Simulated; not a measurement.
AlN, AlP, AlAs: one prototype (NiAs type), with N, P, As on the same site. Each was relaxed with r2SCAN, and the gaps are read on those cells (d direct, i indirect). Simulated, non-magnetic, generated structures, which need not be known phases.

**Question.** Order them by the r2SCAN gap, smallest first (an overlap counts as negative).
A. AlN
B. AlAs
C. AlP

**Answer.** B (-2.28 eV), C (-1.79 eV), A (5.69 eV).

**Question.** And by the lattice length a, shortest first.
A. AlAs
B. AlP
C. AlN

**Answer.** C (2.833 Å), B (3.599 Å), A (3.758 Å).

The runs are scalar-relativistic, without spin-orbit coupling.

Where bands overlap the cell is a metal at that level, and these k meshes limit energies, forces and stress.

Run times: 13 timed runs behind this (inputs of 4 atoms) took 1.7 to 28 s of wall time each (median 8.7 s), on 2 threads of Arm Neoverse V2 (where recorded). Some hosts were shared, and the program was a development build.
